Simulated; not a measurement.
## Competing defect configurations in rocksalt LiCl, charge 0

Calculated with an electronic-structure code (density functional theory, PAW, plane waves); no spin–orbit coupling unless a column names it. Supercell Cl31Li31Mg, charge 0, a = 10.133 Å, b = 10.133 Å, c = 10.133 Å, α = 90.00°, β = 90.00°, γ = 90.00°, the single k point (¼, ¼, ¼) without its symmetry partners. All starts hold the same atoms, so total energies compare directly. Each was relaxed with PBEsol in a fixed cell; other functionals are single points on PBEsol atoms.

Starts (places in fractions of the cell):
- start 1: Mg started on a Li site and a Cl vacancy, 5.66 Å apart on the ideal sites at (0.500, 0.500, 0.500; 0.250, 0.000, 0.500)
- start 2: Mg started on a Li site and a Cl vacancy, 4.39 Å apart on the ideal sites at (0.500, 0.500, 0.500; 0.250, 0.250, 0.250)
- start 3: Mg started on a Li site and a Cl vacancy, 7.60 Å apart on the ideal sites at (0.500, 0.500, 0.500; 0.250, 0.000, 0.000)

Task: Which start is likely to end lowest, and by about how much?

Result: PBEsol: start 1, by 0.07 eV over the next; r²SCAN: start 1, by 0.07 eV over the next; HSE06: start 1, by 0.07 eV over the next.

| start | PBEsol energy above the lowest (eV) | r²SCAN energy above the lowest (eV) | HSE06 energy above the lowest (eV) | moment (μB; PBEsol, HSE06) | nearest atoms at the end (Å) |
| --- | --- | --- | --- | --- | --- |
| start 1 | 0.00 | 0.00 | 0.00 | 0 (no spin) | Cl 2.45, Cl 2.48, Cl 2.48, Cl 2.49 |
| start 2 | 0.07 | 0.07 | 0.07 | 0 (no spin) | Cl 2.47, Cl 2.47, Cl 2.47, Cl 2.49 |
| start 3 | 0.09 | 0.10 | 0.10 | 0 (no spin) | Cl 2.47, Cl 2.48, Cl 2.48, Cl 2.48 |

The functionals agree on the lowest. By HSE06 the Boltzmann weight of the second against the lowest is about 0.4 at 1000 K, before site counts and vibrations. Two or more spare electrons ran without spin, so states with unpaired spins weren't tried; where they sit decides much of these differences.

Nearest atoms count from the first placed atom, else from the first vacant site. Each end is a point of small forces, not tested as a minimum, and a lower structure may exist that no start reached.

Wall-clock times with 63 atoms in the input: r2SCAN single point (3 runs), 4.5 to 5.3 s each; PBEsol relaxation (3 runs), 5.2 to 6.3 s each; HSE06 single point (3 runs), 17 to 19 s each. They ran on one NVIDIA GB300 GPU, with 8 threads of Arm Neoverse V2. Launch command: `dft run in.yaml --threads 8 --pin off --max-ram 118750MiB --runs-dir r --events-out ev --progress --plain --backend cuda --devices 0,`. Each time covers all that its run computed. The hosts were shared, and the program was a development build.
